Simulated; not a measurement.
# NaFeAs (P4/nmm): magnetic orders compared

Aim: at the geometry relaxed with parallel moments, start NaFeAs (P4/nmm) in several magnetic orders and compare their energies.

Computed with an electronic-structure code (DFT PBE, scalar-relativistic, plane waves, PAW, unless a step's input says otherwise).

### Step 1. The structure to begin with

Symmetry: P4/nmm, No. 129, tetragonal system. Conventional cell: a = 3.763 Å, b = 3.763 Å, c = 7.563 Å, α = 90.00°, β = 90.00°, γ = 90.00°. Around Na (site symmetry 4mm) lie 5 As at 2.91 to 3.34 Å and 4 Fe at 3.29 Å. Fe (site symmetry -4m2) is surrounded by 4 As at 2.42 Å and 4 Fe at 2.66 Å. As (site symmetry 4mm) is surrounded by 4 Fe at 2.42 Å and 5 Na at 2.91 to 3.34 Å.

Structure file:

```cif
data_structure
_symmetry_space_group_name_H-M 'P4/nmm:1'
_symmetry_Int_Tables_number 129
_cell_length_a 3.7627
_cell_length_b 3.7627
_cell_length_c 7.5630
_cell_angle_alpha 90.000
_cell_angle_beta 90.000
_cell_angle_gamma 90.000
_cell_volume 107.07
loop_
_atom_site_label
_atom_site_type_symbol
_atom_site_symmetry_multiplicity
_atom_site_Wyckoff_symbol
_atom_site_fract_x
_atom_site_fract_y
_atom_site_fract_z
_atom_site_occupancy
Na1 Na 2 c 0.50000 0.00000 0.35652 1
Fe1 Fe 2 a 0.00000 0.00000 0.00000 1
As1 As 2 c 0.50000 0.00000 0.79797 1
```

This cell comes from an earlier session at PBE: 17.846 Å³/atom at 0.02 GPa, on a 4×4×4 mesh.

### Step 2. Antiferromagnetic, in the cell as typed

Input file input.yaml:

```yaml
crystal:
  lattice:
    - [3.7626639472, 0.0, 0.0]
    - [0.0, 3.7626639472, 0.0]
    - [0.0, 0.0, 7.5629910405]
  atoms:
    - { symbol: Na, position: [0.5, 0.0, 0.3565192762] }
    - { symbol: Na, position: [0.0, 0.5, 0.6434807238] }
    - { symbol: Fe, position: [0.0, 0.0, 0.0], spin: 2.5 }
    - { symbol: Fe, position: [0.5, 0.5, 0.0], spin: -2.5 }
    - { symbol: As, position: [0.5, 0.0, 0.797973922] }
    - { symbol: As, position: [0.0, 0.5, 0.202026078] }
basis:
  ecutwfc: 300
  ecutrho_ratio: 4
kpoints:
  mp_grid: { grid: [4, 4, 4] }
hamiltonian:
  xc: pbe
scf:
  occupations: { method: gaussian, width: 0.05 }
  lower_state_search: "off"
output:
  forces: true
  stress: true
  eigenvalues: true
  populations: true
magnetization:
  spin_polarized: true
```

The run is started by

```console
$ dft run input.yaml --threads 2 --pin off --max-ram 5120MiB --backend cpu --events-out ev --progress --plain --runs-dir out
```

The log of the run:

```text
Warning: basis.ecutwfc = 300 eV is below the records' recommended 420 eV, and the density's cutoff is lower with it unless basis.ecutrho_ratio is high enough to keep the records' density cutoff: compare with a run at a higher cutoff
Warning: basis.ecutrho_ratio = 4 (ecutrho = 1200 eV) is below the records' recommended 1680 eV
Warning: RAYON_NUM_THREADS=2 ignored (pool sized by the plan → 2); use --threads N
Engine: dft, aarch64-unknown-linux-gnu
Pseudopotentials: kind: paw
Pseudopotential: Na, paw, valence charge 9, recommended cutoff 420 eV (normal), Na.paw
Pseudopotential: Fe, paw, valence charge 16, recommended cutoff 420 eV (normal), Fe.paw
Pseudopotential: As, paw, valence charge 15, recommended cutoff 420 eV (normal), As.paw
Functional definition: PBE
  parameter kappa = 0.804
  parameter beta = 0.06672455060314922
  exchange = pbe_x(kappa = kappa, mu = beta*pi^2/3)
  correlation = pbe_c(beta = beta)
Crystal: 6 atoms, lattice volume = 107.074 Å³
Basis set: ecut = 300 eV, 1261 PW (Γ), exchange–correlation on 48×48×90 points (8 copies of the dense FFT grid, shifted against one another)
Bands: 51, of which v1, the nominal top of the filled ones, is band 40 counted from 1 (39 counted from 0)
Symmetry: 8 space group operations
Space group: P-4m2 (ITA 115), of the structure as read, at distance tolerance 4.7e-5 Å
Magnetic group: BNS 129.418 (UNI 1078), of the structure as read, at distance tolerance 4.7e-5 Å
k-points: 18 of 64 (time reversal used)
Non-local potential: Na, projectors of the file, l = 0: 3, l = 1: 2, l = 2: 1
Non-local potential: Fe, projectors of the file, l = 0: 3, l = 1: 2, l = 2: 3, l = 3: 1
Non-local potential: As, projectors of the file, l = 0: 2, l = 1: 2, l = 2: 3, l = 3: 1
PAW form: soft (Blöchl's): semilocal exchange-correlation on the pseudo side does not see the compensation charge
PAW one-centre angular grid: Na, 110 points (default); XC on 64 Gauss nodes
PAW one-centre angular grid: Fe, 590 points (default); XC on 64 Gauss nodes
PAW one-centre angular grid: As, 590 points (default); XC on 64 Gauss nodes
Initial density: superposition of atomic densities (chi_scale 0.1, normalization cell, long waves kept (reshape's long-wave potential 0.24 eV rms))
Starting moments: Σ|m| = 5 μB on 2 of 6 sites
Starting magnetic order: antiferromagnet; an inversion exchanges its spin sublattices: spin-degenerate at every k-point
Initial wavefunctions: pseudopotential atomic-orbital guess
Functional: x = pbe(κ = 0.804, μ = 0.2195149727645171), c = pbe(β = 0.06672455060314922)
SCF iter   1: F=—  HF=-21649.638188 eV  |F-HF|=—  |Δ(HF+E_count)|=         —  Δρ=9.00e-2 (↑9.00e-2 ↓9.00e-2)  dr2=3.56e1  dr2_m=2.63e0  M=0.000 μB ∫|m|=2.923 μB  β_m=0.30  ethr=3.10e-3  ⟨swp⟩=5.2  Hψ=5778  notcnv=0  defer=9
preconditioner: auto → Kerker (q_TF=auto, 2.599 Å⁻¹)  [metal: Δε(μ)=0.038 eV  Ē_g=7.832 eV  σ=0.050 eV  W_gap=0.38  n_scr=38 (ndim 8)  ℏωp=19.0 eV  f_vac=0.025  D(μ)=1.03/eV (n_scr^D=2)]
spin=Collinear: Kerker preconditioning applied to the charge; magnetization (m = ρ↑ − ρ↓) channel mixes plain (no charge-response kernel on spin).
SCF iter   2: F=—  HF=-21647.560378 eV  |F-HF|=—  |Δ(HF+E_count)|=    2.08e0  Δρ=4.32e-2 (↑4.32e-2 ↓4.32e-2)  dr2=4.37e0  dr2_m=1.60e-1  M=-0.000 μB ∫|m|=4.166 μB  β_m=1.00  ethr=3.10e-3  ⟨swp⟩=2.9  Hψ=3783  notcnv=0  defer=186
SCF iter   3: F=—  HF=-21646.992337 eV  |F-HF|=—  |Δ(HF+E_count)|=   5.68e-1  Δρ=1.60e-2 (↑1.60e-2 ↓1.60e-2)  dr2=1.39e0  dr2_m=1.72e-2  M=0.000 μB ∫|m|=4.016 μB  β_m=0.30  ethr=3.10e-3  ⟨swp⟩=2.1  Hψ=3118  notcnv=0  defer=154
SCF iter   4: F=—  HF=-21646.635334 eV  |F-HF|=—  |Δ(HF+E_count)|=   3.57e-1  Δρ=8.83e-3 (↑8.82e-3 ↓8.83e-3)  dr2=3.19e-1  dr2_m=1.51e-3  M=-0.000 μB ∫|m|=4.074 μB  β_m=1.00  ethr=1.74e-3  ⟨swp⟩=2.0  Hψ=2862  notcnv=0  defer=154
SCF iter   5: F=—  HF=-21646.597521 eV  |F-HF|=—  |Δ(HF+E_count)|=   3.78e-2  Δρ=5.88e-3 (↑5.82e-3 ↓5.88e-3)  dr2=7.30e-2  dr2_m=1.44e-2  M=-0.000 μB ∫|m|=4.201 μB  β_m=1.00  ethr=3.98e-4  ⟨swp⟩=2.0  Hψ=2288  notcnv=0  defer=154
SCF iter   6: F=—  HF=-21646.596317 eV  |F-HF|=—  |Δ(HF+E_count)|=   1.20e-3  Δρ=4.02e-3 (↑4.02e-3 ↓3.79e-3)  dr2=6.37e-2  dr2_m=2.11e-3  M=0.001 μB ∫|m|=4.257 μB  β_m=1.00  ethr=9.12e-5  ⟨swp⟩=2.0  Hψ=3343  notcnv=0  defer=158
SCF iter   7: F=—  HF=-21646.594301 eV  |F-HF|=—  |Δ(HF+E_count)|=   2.02e-3  Δρ=2.18e-3 (↑2.18e-3 ↓1.43e-3)  dr2=1.15e-2  dr2_m=4.83e-4  M=-0.002 μB ∫|m|=4.231 μB  β_m=0.30  ethr=7.96e-5  ⟨swp⟩=2.0  Hψ=2105  notcnv=0  defer=158
Mixer restart at iter 7: flushing history
spin-set hold released at iteration 7 (site moments contracting): the magnetisation degrees of freedom join the quasi-Newton model from the next iteration; the mixer history was flushed
SCF iter   8: F=—  HF=-21646.599486 eV  |F-HF|=—  |Δ(HF+E_count)|=   5.18e-3  Δρ=3.06e-3 (↑1.90e-3 ↓3.06e-3)  dr2=2.73e-2  dr2_m=5.76e-4  M=0.004 μB ∫|m|=4.225 μB  β_m=0.34  ethr=1.43e-5  ⟨swp⟩=2.0  Hψ=2102  notcnv=0  defer=158
SCF iter   9: F=—  HF=-21646.603609 eV  |F-HF|=—  |Δ(HF+E_count)|=   4.12e-3  Δρ=4.29e-3 (↑4.29e-3 ↓3.16e-3)  dr2=6.20e-2  dr2_m=6.52e-4  M=-0.006 μB ∫|m|=4.222 μB  β_m=0.08  ethr=1.43e-5  ⟨swp⟩=2.0  Hψ=2287  notcnv=0  defer=158
[... 1 line left out ...]
SCF iter  11: F=—  HF=-21646.603771 eV  |F-HF|=—  |Δ(HF+E_count)|=   1.88e-3  Δρ=5.46e-4 (↑5.46e-4 ↓5.31e-4)  dr2=1.33e-3  dr2_m=1.89e-4  M=-0.000 μB ∫|m|=4.210 μB  β_m=0.28  ethr=3.49e-6  ⟨swp⟩=1.4  Hψ=1898  notcnv=0  defer=158
SCF iter  12: F=—  HF=-21646.604270 eV  |F-HF|=—  |Δ(HF+E_count)|=   4.99e-4  Δρ=2.45e-4 (↑2.45e-4 ↓2.33e-4)  dr2=4.31e-4  dr2_m=3.58e-5  M=-0.000 μB ∫|m|=4.198 μB  β_m=0.51  ethr=1.66e-6  ⟨swp⟩=2.0  Hψ=2093  notcnv=0  defer=158
SCF iter  13: F=—  HF=-21646.604271 eV  |F-HF|=—  |Δ(HF+E_count)|=   1.28e-6  Δρ=1.84e-4 (↑1.80e-4 ↓1.84e-4)  dr2=1.89e-4  dr2_m=1.16e-6  M=-0.000 μB ∫|m|=4.196 μB  β_m=0.58  ethr=5.38e-7  ⟨swp⟩=1.7  Hψ=1914  notcnv=0  defer=158
SCF iter  14: F=—  HF=-21646.604260 eV  |F-HF|=—  |Δ(HF+E_count)|=   1.08e-5  Δρ=9.37e-5 (↑9.37e-5 ↓9.32e-5)  dr2=9.53e-5  dr2_m=2.53e-6  M=-0.000 μB ∫|m|=4.191 μB  β_m=0.66  ethr=2.36e-7  ⟨swp⟩=2.0  Hψ=2078  notcnv=0  defer=158
SCF iter  15: F=—  HF=-21646.604184 eV  |F-HF|=—  |Δ(HF+E_count)|=   7.63e-5  Δρ=6.05e-5 (↑6.01e-5 ↓6.05e-5)  dr2=3.38e-5  dr2_m=7.94e-7  M=-0.000 μB ∫|m|=4.192 μB  β_m=0.82  ethr=1.19e-7  ⟨swp⟩=1.1  Hψ=1710  notcnv=0  defer=158
SCF iter  16: F=—  HF=-21646.604182 eV  |F-HF|=—  |Δ(HF+E_count)|=   2.46e-6  Δρ=2.97e-5 (↑2.97e-5 ↓2.90e-5)  dr2=8.35e-7  dr2_m=7.77e-7  M=-0.000 μB ∫|m|=4.194 μB  β_m=0.91  ethr=4.22e-8  ⟨swp⟩=1.7  Hψ=1796  notcnv=0  defer=158
SCF iter  17: F=—  HF=-21646.604182 eV  |F-HF|=—  |Δ(HF+E_count)|=   4.40e-7  Δρ=2.21e-5 (↑2.14e-5 ↓2.21e-5)  dr2=1.91e-6  dr2_m=7.90e-8  M=-0.000 μB ∫|m|=4.195 μB  β_m=0.91  ethr=1.04e-9  ⟨swp⟩=2.1  Hψ=3073  notcnv=0  defer=158
SCF iter  18: F=—  HF=-21646.604182 eV  |F-HF|=—  |Δ(HF+E_count)|=   2.51e-7  Δρ=5.14e-6 (↑5.14e-6 ↓4.47e-6)  dr2=1.05e-7  dr2_m=1.91e-9  M=-0.000 μB ∫|m|=4.195 μB  β_m=0.84  ethr=1.04e-9  ⟨swp⟩=2.0  Hψ=2750  notcnv=0  defer=158
SCF iter  19: F=—  HF=-21646.604182 eV  |F-HF|=—  |Δ(HF+E_count)|=   4.87e-9  Δρ=6.87e-6 (↑6.87e-6 ↓6.06e-6)  dr2=1.82e-7  dr2_m=8.00e-10  M=-0.000 μB ∫|m|=4.195 μB  β_m=0.66  ethr=1.25e-10  ⟨swp⟩=8.7  Hψ=6524  notcnv=0
SCF iter  20: F=-21646.604182 eV  HF=-21646.604182 eV  |F-HF|=6.81e-8  |Δ(HF+E_count)|=   4.13e-9  Δρ=4.63e-6 (↑3.67e-6 ↓4.63e-6)  dr2=7.33e-8  dr2_m=4.81e-10  M=-0.000 μB ∫|m|=4.195 μB  ethr=1.25e-10  ⟨swp⟩=2.0  Hψ=5029  notcnv=0
SCF 1 converged in 20 iterations: F = -21646.604182 eV  dr2 = 7.33e-8
SCF converged after 20 iterations
Magnetization: -0.0000 μB (40.0000 up, 40.0000 down)
Absolute magnetization: 4.2007 μB (∫|ρ↑−ρ↓|, with the PAW one-centre terms)
Spin contamination: 1.6788 ħ² per cell (⟨S²⟩ above its minimum at these occupations)
Per-site moments (μB) at R_I (Å): [(9.93646468220766e-7, 1.1986692295307149), (9.936464685347655e-7, 1.1986692295307146), (1.8585608326388785, 0.9997449477131886), (-1.8585850880439327, 0.9997449477131886), (3.3266293123809074e-6, 0.9997449477131887), (3.326629312421128e-6, 0.9997449477131886)]
Free energy (F): -21646.604182 eV
Harris-Foulkes:  -21646.604182 eV  (|F-HF|=6.81e-8)
Internal energy: -21646.600504 eV  (E = F + TS)
E sigma→0 (E₀):  -21646.602343 eV
Entropy (-TS):   -0.003677 eV (-0.613 meV/atom)
Fermi energy:    10.130638 eV
--- Per-component energies (eV) ---
  E_band       = -1501.261178
  E_kinetic    = 1155.280058
  E_local      = -14112.482230  (includes V_loc(G=0)·N_el)
  E_nonlocal   = -648.998858
  E_hartree    = 6462.637819
  E_xc         = -472.996000
  E_vxc        = -563.513776  (∫ρ·V_xc dr)
  E_paw        = -6950.699706  (= ΣΔE_a)
  E_vpaw       = -256.808098  (= ΣTr[D̂ρ^β])
  E_aug_tail   = 0.005944  (compensation charges beyond the density's cutoff)
  E_ewald      = -7079.347532
  E_smearing   = -0.003677  (= −TS)
  E_closure    = -0.000000  (closes the sum)
  Σ components = -21646.604182   (vs F -21646.604182, Δ=0.00e0)
--- Forces (eV/Å), atoms counted from 1 ---
  atom   1  Na     0.00000000     0.00000000    -0.05138541
  atom   2  Na    -0.00000000     0.00000000     0.05138541
  atom   3  Fe     0.00000000     0.00000000     0.00000000
  atom   4  Fe    -0.00000000     0.00000000     0.00000000
  atom   5  As    -0.00000000     0.00000000     0.50183395
  atom   6  As     0.00000000     0.00000000    -0.50183395
  max |Σ_I F_I| component: 7.37e-18 eV/Å
--- Stress (GPa, compression-positive) ---
        3.062540       0.000000      -0.000000
        0.000000       3.062540       0.000000
       -0.000000       0.000000      -2.779261
  P = ⅓ Tr σ = 1.1153 GPa (11.153 kbar)
--- Band table (eV; the first three rows and the last of 36) ---
  k-point 0 ↑: bands = ["-77.9518", "-75.8402", "-44.1663", "-44.1663", "-43.6575", "-42.6429", "-42.6385", "-41.9802", "-41.9802", "-41.8370", "-25.4844", "-25.4835", "-25.4758", "-25.4755", "-25.4688", "-25.4688", "-25.4575", "-25.4575", "-25.4449", "-25.4448", "-14.5796", "-14.5796", "-14.5640", "-14.5596", "-14.5596", "-14.5355", "-2.2349", "-1.1712", "4.5781", "5.7276", "6.7088", "6.7088", "7.2265", "8.2057", "8.2057", "8.2487", "9.4506", "9.5264", "10.1264", "10.1264", "10.5954", "10.7529", "11.3416", "12.5639", "12.5639", "14.5079", "14.8648", "15.1466", "15.3283", "16.2919", "16.2919"]
[... 3 lines left out ...]
--- Löwdin populations: 6 sites ---
  site symbol       q [e]    m [muB]
     0     Na      8.4241     0.0000
     1     Na      8.4241     0.0000
     2     Fe     15.5640     1.9227
     3     Fe     15.5639    -1.9227
     4     As     15.7539     0.0000
     5     As     15.7539     0.0000
  spilling = 0.006451 (of n_electrons = 80.000000)
```

Run time: 12 s. Hardware: 2 threads of Arm Neoverse V1, shared host; peak memory 0.39 GiB.

In short: volume 17.846 Å³/atom, pressure 1.12 GPa, a metal on this mesh, moments in the atoms' spheres Fe 1.86, -1.86 μB.

In this order, neighbours among magnetic atoms: 0 of 4 parallel, 4 of 4 parallel (shell by shell, nearest first).

(Continued in part 2 of 4.)
